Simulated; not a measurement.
Method: DFT PBE, scalar-relativistic, plane waves, PAW. All cells share a 420 eV cutoff and Γ-centred k meshes spaced at most about 0.3 Å⁻¹ (about 0.25 or finer for metals, 2π included). Spin is collinear in cells that carry moments; the others ran without spin or lost their moments.

These are static total energies at zero pressure.

Compare these two cells of H4RuCl, each relaxed at this level.

1. (no moments)

```
H Ru Cl
1.0
     3.09754    0.00000    0.00000
    -1.54877    2.68255    0.00000
     0.00000    0.00000    5.50037
H Ru Cl
4 1 1
Cartesian
  0.0000 1.7884 4.6617
  0.0000 1.7884 0.8387
  1.5488 0.8942 4.6617
  1.5488 0.8942 0.8387
  0.0000 0.0000 0.0000
  0.0000 0.0000 2.7502
```

2. (parallel moments up to 0.5 μB)

```
H Ru Cl
1.0
     4.23669    0.00000    0.00000
     0.00000    4.23669    0.00000
     0.00000    0.00000    4.23669
H Ru Cl
4 1 1
Direct
  0.21728 0.21728 0.21728
  0.21728 0.78272 0.78272
  0.78272 0.78272 0.21728
  0.78272 0.21728 0.78272
  0.00000 0.00000 0.00000
  0.50000 0.50000 0.50000
```

Question: Which form is favoured at zero pressure, and by what margin per atom?

Answer: Cell 1 is lower, by 138 meV/atom. Cell 1 has space group P6/mmm (No. 191), 7.6 Å³/atom and no gap on its mesh; cell 2 has space group P-43m (No. 215), 12.7 Å³/atom and no gap. Counting Cl or H atoms around Ru (for each partner element, those within 1.25 times its shortest distance or 1.15 times the sum of covalent radii, where it is the nearest in units of that sum or under 1.3), cell 1 has Ru 14 and cell 2 has Ru 4. Their magnetic states differ too. Even the lower one lies +0.47 eV/atom against the reference forms of the elements (uncorrected), so neither is stable at this level. Both come from invented guesses. The lowest form computed isn't among them: it has space group P4/mmm (No. 123), 11.3 Å³/atom and lies 260 meV/atom below the best shown.

No dispersion correction is applied, so the spacing and binding between layers, chains or molecules are poorly described (P-43m), and this can change margins and order among such cells. With hydrogen, zero-point motion can shift such differences by 10 meV/atom or more. The magnetic state reached may not be the lowest. Cells relaxed within their symmetry can be saddle points. Some types were kept out of the candidates beforehand, so the set may lack a known form.
